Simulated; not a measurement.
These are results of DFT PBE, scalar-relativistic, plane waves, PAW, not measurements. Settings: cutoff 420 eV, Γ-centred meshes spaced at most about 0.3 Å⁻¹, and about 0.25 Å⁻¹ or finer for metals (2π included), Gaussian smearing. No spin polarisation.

Temperature and zero-point effects are left out.

Two forms of Zr3CuO4 were relaxed alike.

A.

Space group P4mm (No. 99). a = 3.645 Å, b = 3.645 Å, c = 8.033 Å, α = 90.00°, β = 90.00°, γ = 90.00°
| atom | site | symmetry | x | y | z |
| --- | --- | --- | --- | --- | --- |
| Zr | 1a | 4mm | 0.0000 | 0.0000 | 0.9889 |
| Zr | 1b | 4mm | 0.5000 | 0.5000 | 0.2938 |
| Zr | 1b | 4mm | 0.5000 | 0.5000 | 0.6866 |
| Cu | 1a | 4mm | 0.0000 | 0.0000 | 0.5117 |
| O | 2c | 2mm. | 0.5000 | 0.0000 | 0.1631 |
| O | 2c | 2mm. | 0.5000 | 0.0000 | 0.8464 |

B.

Space group P4/mmm (No. 123). a = 3.632 Å, b = 3.632 Å, c = 8.044 Å, α = 90.00°, β = 90.00°, γ = 90.00°
| atom | site | symmetry | x | y | z |
| --- | --- | --- | --- | --- | --- |
| Zr | 1a | 4/mmm | 0.0000 | 0.0000 | 0.0000 |
| Zr | 2h | 4mm | 0.5000 | 0.5000 | 0.3043 |
| Cu | 1b | 4/mmm | 0.0000 | 0.0000 | 0.5000 |
| O | 4i | 2mm. | 0.5000 | 0.0000 | 0.1579 |

Question: Which would you expect to be lower, and how large is the difference?

Answer: They are level within the accuracy (5 meV/atom apart, with A the lower in these runs). A has space group P4mm (No. 99), 13.3 Å³/atom and no gap on its mesh; B has space group P4/mmm (No. 123), 13.3 Å³/atom and no gap. Counting O atoms around Cu and Zr (those within 1.25 times the shortest such distance or 1.15 times the sum of covalent radii; the shortest distance is added where it is long for a bond; a slash parts the counts of unlike sites), A has Zr 4/8, Cu 8 from 3.2 Å and B has Zr 4/8, Cu 8 from 3.3 Å. Origin: A, invented, then shaken at random and relaxed again; B, invented.

The k mesh leaves some 4 meV/atom of noise in the energy of each metallic cell. In such compounds of Cu a zero gap at this level may well be an artefact, since no Hubbard U is applied. In P4mm, P4/mmm an odd number of electrons in the primitive cell allows no gap without spin; a larger cell or a magnetic state could open one. A magnetic state wasn't ruled out in cells without spin, among them P4mm, P4/mmm. Cells relaxed within their symmetry can be saddle points.

The two forms are essentially one structure: B is the centrosymmetric parent, and A is a polar variant in which Cu and Zr shift along c relative to their surroundings. Both stack fluorite-like Zr–O slabs with layers where Cu sits in a cage of Zr. The Cu–O separations, from 3.2 Å, are too long for ordinary bonds, so Cu is better seen as an intermetallic partner of Zr than as an oxide cation.

This division follows from the strong affinity of electropositive Zr for oxygen. Oxide ions alone can't take up all the Zr valence electrons, so metallic Zr d states, mixed with Cu states, are chemically plausible. The polar shifts shorten some contacts and lengthen others while keeping the same bonding network, which probably explains the near-degeneracy. The energies therefore don't establish a preference for the polar distortion. Nor does the comparison show that either form would resist separation into zirconium oxide and Zr–Cu phases.
